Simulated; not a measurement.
Theory: DFT PBE, scalar-relativistic, plane waves, PAW, and for the lanthanide a 4f-in-core norm-conserving potential. All cells share a 690 eV cutoff and Γ-centred k meshes spaced at most about 0.3 Å⁻¹ (about 0.25 or finer for metals, 2π included). No spin polarisation.

Each guess is relaxed in cell and atoms at zero pressure, on a coarse mesh first where it starts far from rest and then on a converged one. The steps can't lower the symmetry of the start, but it can rise. Energies are static (0 K, no zero-point motion).

Two unrelaxed guesses for Ba3HoAg:

A.

```cif
data_structure
_symmetry_space_group_name_H-M 'Pm-3m'
_symmetry_Int_Tables_number 221
_cell_length_a 5.5829
_cell_length_b 5.5829
_cell_length_c 5.5829
_cell_angle_alpha 90.000
_cell_angle_beta 90.000
_cell_angle_gamma 90.000
_cell_volume 174.01
loop_
_atom_site_label
_atom_site_type_symbol
_atom_site_symmetry_multiplicity
_atom_site_Wyckoff_symbol
_atom_site_fract_x
_atom_site_fract_y
_atom_site_fract_z
_atom_site_occupancy
Ba1 Ba 3 c 0.50000 0.00000 0.50000 1
Ho1 Ho 1 b 0.50000 0.50000 0.50000 1
Ag1 Ag 1 a 0.00000 0.00000 0.00000 1
```

B.

```cif
data_structure
_symmetry_space_group_name_H-M 'Pm-3m'
_symmetry_Int_Tables_number 221
_cell_length_a 5.1138
_cell_length_b 5.1138
_cell_length_c 5.1138
_cell_angle_alpha 90.000
_cell_angle_beta 90.000
_cell_angle_gamma 90.000
_cell_volume 133.73
loop_
_atom_site_label
_atom_site_type_symbol
_atom_site_symmetry_multiplicity
_atom_site_Wyckoff_symbol
_atom_site_fract_x
_atom_site_fract_y
_atom_site_fract_z
_atom_site_occupancy
Ba1 Ba 3 c 0.50000 0.50000 0.00000 1
Ho1 Ho 1 a 0.00000 0.00000 0.00000 1
Ag1 Ag 1 b 0.50000 0.50000 0.50000 1
```

**Question.** Which guess leads to the lower structure, and by how much?

**Answer.** B ends lower, by 0.46 eV/atom. A: Pm-3m at 34.8 Å³/atom → Pm-3m (antiperovskite type) at 53.4 Å³/atom; B: Pm-3m at 26.7 Å³/atom → Pm-3m (antiperovskite type) at 51.9 Å³/atom. Counting all near atoms (those within 1.25 times the shortest distance at each site; a plus sign parts nearer from farther groups), the end of A has Ba 2, Ho 6, Ag 12+8 and the end of B has Ba 2, Ho 12+8, Ag 6. End of A. Conventional cell: a = 6.440 Å. Around Ba lie 2 Ho at 3.22 Å, 4 Ag at 4.55 Å and 8 Ba at 4.55 Å; Ho is surrounded by 6 Ba at 3.22 Å; Ag has 12 Ba at 4.55 Å. End of B. Conventional cell: a = 6.379 Å. Around Ba lie 2 Ag at 3.19 Å, 4 Ho at 4.51 Å and 8 Ba at 4.51 Å; Ho is surrounded by 12 Ba at 4.51 Å; Ag has 6 Ba at 3.19 Å.

Ends held by symmetry can be saddle points. Even the lowest of the cells shown lies +0.24 eV/atom against the elements. Some types were kept out of the candidates beforehand, so the set may lack a known form.

The lanthanide is trivalent by construction, without f bands, f moments or other valences. The reference runs of the other elements, and any phases without the lanthanide, used 420 eV, which shifts energies against them by under 10 meV/atom. The lanthanide's reference is the lowest of its hcp, dhcp and fcc cells.
